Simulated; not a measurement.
Computed with DFT PBE, scalar-relativistic, plane waves, PAW. Settings: cutoff 420 eV, Γ-centred meshes spaced at most about 0.3 Å⁻¹, and about 0.25 Å⁻¹ or finer for metals (2π included), Gaussian smearing. Spin is collinear.

These are static total energies at zero pressure.

Two forms of Al6Fe5Co were relaxed alike.

A. (parallel moments up to 0.7 μB)

```xyz
12
Lattice="2.8689 0.0000 0.0000 0.0000 2.8689 0.0000 0.0000 0.0000 17.2363" Properties=species:S:1:pos:R:3 pbc="T T T"
Al    0.0000    0.0000   10.0575
Al    0.0000    0.0000    7.1788
Al    0.0000    0.0000    4.2979
Al    0.0000    0.0000    1.4363
Al    0.0000    0.0000   15.7999
Al    0.0000    0.0000   12.9383
Co    1.4345    1.4345    0.0000
Fe    1.4345    1.4345    8.6181
Fe    1.4345    1.4345    5.7363
Fe    1.4345    1.4345    2.8690
Fe    1.4345    1.4345   14.3673
Fe    1.4345    1.4345   11.4999
```

B. (parallel moments up to 0.7 μB)

```xyz
12
Lattice="4.0610 0.0000 0.0000 0.0000 4.0610 0.0000 0.0000 0.0000 8.6009" Properties=species:S:1:pos:R:3 pbc="T T T"
Al    0.0000    2.0305    7.1837
Al    0.0000    2.0305    1.4172
Al    0.0000    2.0305    4.3005
Al    2.0305    0.0000    7.1837
Al    2.0305    0.0000    1.4172
Al    2.0305    0.0000    4.3005
Co    0.0000    0.0000    0.0000
Fe    0.0000    0.0000    2.8744
Fe    0.0000    0.0000    5.7265
Fe    2.0305    2.0305    0.0000
Fe    2.0305    2.0305    2.8660
Fe    2.0305    2.0305    5.7349
```

Question: Which placement of the atoms is lower in energy, and by how much?

Answer: They are level within the accuracy (2 meV/atom apart, with B the lower in these runs). The two share one framework of sites and differ in which element sits where. A has space group P4/mmm (No. 123), 11.8 Å³/atom and no gap on its mesh; B has space group P4/mmm (No. 123), 11.8 Å³/atom and no gap. Counting all near atoms (those within 1.25 times the shortest distance at each site; a plus sign parts nearer from farther groups), A and B both have Al 8+6, Fe 8+6, Co 8+6. Both come from invented guesses.

The k mesh leaves some 4 meV/atom of noise in the energy of each metallic cell. Another magnetic order may lie lower. Cells relaxed within their symmetry can be saddle points.
